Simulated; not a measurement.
**Al started in the widest void in wurtzite AlN, 97 atoms, charge −1**

All numbers come from an electronic-structure code (PAW, plane waves, no spin–orbit coupling) at the single k point (¼, ¼, ¼) without its symmetry partners. The atoms were relaxed with PBEsol in a fixed cell; other functionals are single points on those atoms unless said otherwise. The valence top and gap of the host come from its small cell on a dense mesh, with the band extrema sought between the mesh points, lined up by the mean potential, PBEsol gap 4.09 eV, HSE06 gap 5.54 eV. The charge correction uses an assumed dielectric constant of 8.5.

Cell: a = 9.341 Å, b = 10.787 Å, c = 9.967 Å, α = 90.00°, β = 90.00°, γ = 90.00°.

Nearest atoms after relaxation, from the placed atom (for vacancies from the middle of the vacant sites): N at 1.88 Å, N at 2.06 Å, N at 2.17 Å, Al at 2.23 Å, Al at 2.31 Å, Al at 2.33 Å, Al at 2.49 Å, Al at 2.53 Å.

Chemical potentials μ are those of reference phases of the elements at zero temperature by the same functional (the usual solids, diamond for C, grey Sn, and the molecules H2, N2, O2, F2, Cl2, Br2 and S8).

| functional | E(defect) − E(host) − Σ nμ + q·E_VBM (eV) | monopole (eV) | alignment (eV) | formation energy at E_F = VBM (eV) | moment (μB) | wall time, shared host |
| --- | --- | --- | --- | --- | --- | --- |
| PBEsol | 13.43 | 0.24 | -0.12 | 13.55 | 0 (no spin) | 16 s on NVIDIA GB200 (relaxation) |
| HSE06 | 15.00 | 0.24 | -0.11 | 15.13 | 0 (no spin) | 16 s on NVIDIA GB200 |

HSE06 one-electron levels near the gap (the ten most localised at most), from the host's valence top, not corrected for the charge's images:

```tsv
level (eV)	spin	filling	atoms sharing it	element of the atom with most weight
-0.25	both	2.00	45.0	spread
-0.20	both	2.00	27.9	N
-0.13	both	2.00	26.5	N
0.08	both	2.00	10.6	N
3.12	both	2.00	7.6	Al
3.68	both	2.00	9.7	Al
```

All elements are taken at their own reference at once; growth conditions shift these energies, within the limits that competing phases set.

One k point and a cell of this size can leave errors of several tenths of an eV in such numbers.
